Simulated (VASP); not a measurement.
# Te2W in VASP: relaxation of cell and atoms with LDA

Aim: the relaxation of cell and atoms of Te2W with LDA.

Program: VASP 6.6.1. These are calculated values, not measurements. Logs are shortened: lines on timing, memory, paths and dates and some standing lists are left out, and cuts for length are marked.

### Step 1. The structure

The cell holds a sheet with vacuum, 3 atoms: a = 3.520 Å, b = 3.520 Å, c = 19.640 Å, α = 90.00°, β = 90.00°, γ = 120.00°.

The cell was built by a generator and needn't be a form met in nature.

### Step 2. Relaxation of cell and atoms, LDA

File INCAR:

```
SYSTEM = Te2W
PREC     = Accurate       ! precision mode
ENCUT    = 600            ! plane-wave cutoff, eV
EDIFF    = 1E-6           ! SCF threshold, eV
ISMEAR   = 0              ! smearing method
SIGMA    = 0.03           ! smearing width, eV
LREAL    = .False.        ! projectors in reciprocal space
LASPH    = .True.         ! aspherical terms in the spheres
NELM     = 120            ! most SCF steps
ALGO     = Fast           ! electronic algorithm
ISIF     = 3              ! what is computed and relaxed
LWAVE    = .False.        ! write WAVECAR
LCHARG   = .False.        ! write CHGCAR
IBRION   = 2              ! ionic algorithm
NSW      = 60             ! ionic steps
EDIFFG   = -0.005         ! ionic threshold
LATTICE_CONSTRAINTS= .TRUE. .TRUE. .FALSE.
```

File KPOINTS:

```
Automatic mesh
0
Gamma
  12 12 1
  0 0 0
```

File POSCAR:

```
Te2W
1.0
    3.5200000000      0.0000000000      0.0000000000
   -1.7600000000      3.0484094200      0.0000000000
    0.0000000000      0.0000000000     19.6400000000
Te W
2 1
Direct
    0.6666670000      0.3333330000      0.4073319800
    0.6666670000      0.3333330000      0.5926680200
    0.3333330000      0.6666670000      0.5000000000
```

Potentials or basis: VASP PAW LDA potentials, release 64 (Te, W_sv).

The run is started by

```bash
> cat potpaw_LDA.64/Te/POTCAR potpaw_LDA.64/W_sv/POTCAR > POTCAR
> mpirun -np 1 vasp_std > vasp.out
```

OUTCAR:

```text
SYSTEM = Te2W
   PREC = Accurate
   ENCUT = 600
   EDIFF = 1E-6
   ISMEAR = 0
   LREAL = .False.
   LASPH = .True.
   NELM = 120
   ISIF = 3
   IBRION = 2
   NSW = 60
   EDIFFG = -0.005

 ion  position               nearest neighbor table
   1  0.667  0.333  0.407-   3 2.73   3 2.73   3 2.73   2 3.64
   2  0.667  0.333  0.593-   3 2.73   3 2.73   3 2.73   1 3.64
   3  0.333  0.667  0.500-   1 2.73   2 2.73   1 2.73   2 2.73   1 2.73   2 2.73

  LATTYP: Found a hexagonal cell.
 ALAT       =     3.5200000000
 C/A-ratio  =     5.5795454545

  Lattice vectors:

 A1 = (   3.5200000000,   0.0000000000,   0.0000000000)
 A2 = (  -1.7600000000,   3.0484094200,   0.0000000000)
 A3 = (   0.0000000000,   0.0000000000,  19.6400000000)

Analysis of symmetry for initial positions (statically):
=====================================================================
 Subroutine PRICEL returns:
 Original cell was already a primitive cell.

 Routine SETGRP: Setting up the symmetry group for a
 hexagonal supercell.

 Subroutine GETGRP returns: Found 12 space group operations
 (whereof 12 operations were pure point group operations)
 out of a pool of 24 trial point group operations.

The static configuration has the point symmetry D_3h.

Analysis of symmetry for dynamics (positions and initial velocities):
=====================================================================
 Subroutine PRICEL returns:
 Original cell was already a primitive cell.

 Routine SETGRP: Setting up the symmetry group for a
 hexagonal supercell.

 Subroutine GETGRP returns: Found 12 space group operations
 (whereof 12 operations were pure point group operations)
 out of a pool of 24 trial point group operations.

The dynamic configuration has the point symmetry D_3h.

 Subroutine INISYM returns: Found 12 space group operations
 (whereof 12 operations are pure point group operations),
 and found     1 'primitive' translations

----------------------------------------------------------------------------------------

                                     Primitive cell

  volume of cell :     210.7451

  direct lattice vectors                    reciprocal lattice vectors
     3.520000000  0.000000000  0.000000000     0.284090909  0.164019963  0.000000000
    -1.760000000  3.048409420  0.000000000     0.000000000  0.328039926  0.000000000
     0.000000000  0.000000000 19.640000000     0.000000000  0.000000000  0.050916497

  length of vectors
     3.520000000  3.519999999 19.640000000     0.328039926  0.328039926  0.050916497

  position of ions in fractional coordinates (direct lattice)
     0.666667000  0.333333000  0.407331980
     0.666667000  0.333333000  0.592668020
     0.333333000  0.666667000  0.500000000

  ion indices of the primitive-cell ions
   primitive index   ion index
                 1           1
                 2           2
                 3           3

----------------------------------------------------------------------------------------

 KPOINTS: Automatic mesh

Automatic generation of k-mesh.
 Grid dimensions read from file:
 generate k-points for:   12   12    1

 Generating k-lattice:

  Cartesian coordinates                     Fractional coordinates (reciprocal lattice)
     0.023674242  0.013668330  0.000000000     0.083333333  0.000000000  0.000000000
     0.000000000  0.027336660  0.000000000     0.000000000  0.083333333  0.000000000
     0.000000000  0.000000000  0.050916497     0.000000000  0.000000000  1.000000000

  Length of vectors
     0.027336660  0.027336660  0.050916497

  Shift w.r.t. Gamma in fractional coordinates (k-lattice)
     0.000000000  0.000000000  0.000000000

 Subroutine IBZKPT returns following result:
 ===========================================

 Found     19 irreducible k-points:

 Following reciprocal coordinates:
            Coordinates               Weight
  0.000000  0.000000  0.000000      1.000000
  0.083333  0.000000  0.000000      6.000000
  0.166667  0.000000  0.000000      6.000000
  0.250000 -0.000000  0.000000      6.000000
  0.333333 -0.000000  0.000000      6.000000
  0.416667  0.000000  0.000000      6.000000
[... 11 lines left out ...]
  0.333333  0.250000  0.000000     12.000000
  0.333333  0.333333  0.000000      2.000000
   k-points           NKPTS =     19   k-points in BZ     NKDIM =     19   number of bands    NBANDS=     17
   number of dos      NEDOS =    301   number of ions     NIONS =      3
   total plane-waves  NPLWV = 125440
   dimension x,y,z NGX =    28 NGY =   28 NGZ =  160
   dimension x,y,z NGXF=    56 NGYF=   56 NGZF=  320
   ions per type =               2   1
   NGX,Y,Z   is equivalent  to a cutoff of  13.22, 13.22, 13.54 a.u.
   NGXF,Y,Z  is equivalent  to a cutoff of  26.45, 26.45, 27.09 a.u.
 SYSTEM =  Te2W
   PREC   = accura    normal or accurate (medium, high low for compatibility)
   ISTART =      0    job   : 0-new  1-cont  2-samecut
   ICHARG =      2    charge: 1-file 2-atom 10-const
   ISPIN  =      1    spin polarized calculation?
   LNONCOLLINEAR =      F non collinear calculations
   LSORBIT =      F    spin-orbit coupling
   LASPH  =      T    aspherical Exc in radial PAW
   ENCUT  =  600.0 eV  44.10 Ry    6.64 a.u.   7.03  7.03 39.23*2*pi/ulx,y,z
   NELM   =    120;   NELMIN=  2; NELMDL= -5     # of ELM steps
   EDIFF  = 0.1E-05   stopping-criterion for ELM
   LREAL  =      F    real-space projection
   EDIFFG = -.5E-02   stopping-criterion for IOM
   NSW    =     60    number of steps for IOM
   IBRION =      2    ionic relax: 0-MD 1-quasi-New 2-CG
   NFREE  =      1    steps in history (QN), initial steepest desc. (CG)
   ISIF   =      3    stress and relaxation
   ISYM   =      2    0-nonsym 1-usesym 2-fastsym
   POTIM  = 0.5000    time-step for ionic-motion
   TEBEG  =    0.0;   TEEND  =   0.0 temperature during run
   PSTRESS=    0.0 pullay stress
   NELECT =      26.0000    total number of electrons
   NUPDOWN=      -1.0000    fix difference up-down
   EMIN   =  10.00;   EMAX   =-10.00  energy-range for DOS
   EFERMI =   0.00;   METHOD = LEGACY
   ISMEAR =     0;   SIGMA  =   0.03  broadening in eV -4-tet -1-fermi 0-gaus
   EFERMI_NEDOS =   21; number of points for ismear=-14 and -15
   IALGO  =     68    algorithm
   IMIX   =      4    mixing-type and parameters
     AMIX     =   0.40;   BMIX     =  1.00
     AMIX_MAG =   1.60;   BMIX_MAG =  1.00
  volume/ion in A,a.u.               =      70.25       474.06
  Fermi-wavevector in a.u.,A,eV,Ry     =   0.814980  1.540088  9.036880  0.664192
  Thomas-Fermi vector in A             =   1.924985
   LORBIT       =      0    0 simple, 1 ext, 2 COOP (PROOUT), +10 PAW based schemes
   GGA     = CA    functional components
   LHFCALC =     F    Hartree Fock is set to
   AEXX    =    0.0000 exact exchange contribution
   IVDW    =     0    specifies the selected vdW correction
   LEPSILON=     F    determine dielectric tensor
   LRPA    =     F    only Hartree local field effects (RPA)
 conjugate gradient relaxation of ions
 non-spin polarized calculation
 RMM-DIIS sequential band-by-band and
 Gauss-broadening in eV      SIGMA  =   0.03
  energy-cutoff  :      600.00
  volume of cell :      210.75
 maximum number of plane-waves:      7057
   NGX = 15   NGY = 15   NGZ = 79

--------------------------------------- Ionic step        1  -------------------------------------------

 number of electron      26.0000002 magnetization

 Free energy of the ion-electron system (eV)
  ---------------------------------------------------
  ext. energy  EPLUGINS =         0.00000000
  ---------------------------------------------------
  free energy    TOTEN  =       -21.84215010 eV

  energy without entropy =      -21.84215010  energy(sigma->0) =      -21.84215010

------------------------ aborting loop because EDIFF is reached ----------------------------------------

  FORCE on cell =-STRESS in cart. coord.  units (eV):
  Direction    XX          YY          ZZ          XY          YZ          ZX
  --------------------------------------------------------------------------------------
  -------------------------------------------------------------------------------------
  Total       -1.6785472     -1.6785472     -1.7875289     -0.0000000      0.0000000      0.0000000
  in kB      -12.7610584    -12.7610584    -13.5895856     -0.0000000      0.0000000      0.0000000
  external PRESSURE =     -13.0372342 kB  Pullay stress =       0.0000000 kB
[... 92 lines left out ...]
  FREE ENERGIE OF THE ION-ELECTRON SYSTEM (eV)
  ---------------------------------------------------
  free  energy   TOTEN  =       -21.8717603359 eV

  energy  without entropy=      -21.8717603359  energy(sigma->0) =      -21.87176034

[... ionic steps 4 to 7 ...]

--------------------------------------- Ionic step        8  -------------------------------------------

 number of electron      26.0000001 magnetization

------------------------ aborting loop because EDIFF is reached ----------------------------------------

  FORCE on cell =-STRESS in cart. coord.  units (eV):
  Direction    XX          YY          ZZ          XY          YZ          ZX
  --------------------------------------------------------------------------------------
  -------------------------------------------------------------------------------------
  Total       -0.0167570     -0.0167570     -0.0270349      0.0000000      0.0000000      0.0000000
  in kB       -0.1307445     -0.1307445     -0.2109371      0.0000000      0.0000000      0.0000000
  external PRESSURE =      -0.1574754 kB  Pullay stress =       0.0000000 kB
[... 59 lines left out ...]
  energy  without entropy=      -21.8718290957  energy(sigma->0) =      -21.87182910

--------------------------------------- Ionic step       10  -------------------------------------------

 number of electron      26.0000001 magnetization

 Free energy of the ion-electron system (eV)
  ---------------------------------------------------
  ext. energy  EPLUGINS =         0.00000000
  ---------------------------------------------------
  free energy    TOTEN  =       -21.87183390 eV

  energy without entropy =      -21.87183390  energy(sigma->0) =      -21.87183390

 E-fermi :  -0.0743     XC(G=0):  -4.4254

 val. band max:       -0.3292390635   @ k =   0.3333   0.3333   0.0000
 cond. band min:       0.9140612967   @ k =   0.3333   0.3333   0.0000
 fundamental gap:      1.2433003601
 Fermi energy:        -0.0742865407

 k-point     1 :       0.0000    0.0000    0.0000
  band No.  band energies     occupation
      1     -73.6944      2.00000
      2     -38.2189      2.00000
      3     -38.1176      2.00000
      4     -38.1176      2.00000
      5     -13.6180      2.00000
      6     -12.3936      2.00000
[... 9 lines left out ...]
     16       3.3294      0.00000
     17       3.3295      0.00000
[... 388 lines left out ...]
  FREE ENERGIE OF THE ION-ELECTRON SYSTEM (eV)
  ---------------------------------------------------
  free  energy   TOTEN  =       -21.8718338972 eV

  energy  without entropy=      -21.8718338972  energy(sigma->0) =      -21.87183390

 reached required accuracy - stopping structural energy minimisation
```

It took 3.9 min on 1 thread of AMD EPYC 9R45 (Zen 5), shared host; peak memory 0.31 GiB.

Results:

* Free energy: -21.8718 eV
* Relaxed volume: 68.42 Å³/atom
* Relaxed cell: a = 3.474 Å, b = 3.474 Å, c = 19.640 Å, α = 90.00°, β = 90.00°, γ = 120.00°
* Space group after relaxing (to 0.05 Å): P-6m2 (No. 187)
* Energy gained by relaxing: 9.9 meV/atom
* Ionic steps: 10
* Band gap on the k mesh: 1.24 eV, direct

Step by step:
```csv
step,energy change (eV),largest force (eV/Å),pressure (GPa),volume (Å³)
1,0.0000,0.4885,-1.30,210.75
2,-0.0002,0.4767,1.43,199.52
3,-0.0296,0.0250,-0.03,205.01
4,-0.0296,0.0156,0.00,204.89
5,-0.0297,0.0168,-0.01,205.12
6,-0.0295,0.0214,-0.09,205.79
7,-0.0297,0.0190,-0.03,205.31
8,-0.0297,0.0041,-0.02,205.34
9,-0.0297,0.0017,-0.01,205.35
10,-0.0297,0.0003,-0.01,205.27
```

Final structure:
```yaml
crystal:
  lattice:
    - [3.47401, 0.00000, 0.00000]
    - [-1.73700, 3.00858, 0.00000]
    - [0.00000, 0.00000, 19.64000]
  atoms:
    - { symbol: Te, position: [0.66667, 0.33333, 0.40807] }
    - { symbol: Te, position: [0.66667, 0.33333, 0.59193] }
    - { symbol: W, position: [0.33333, 0.66667, 0.50000] }
```

Caveat: spin-orbit coupling is left out, which moves the levels of the heavy elements.
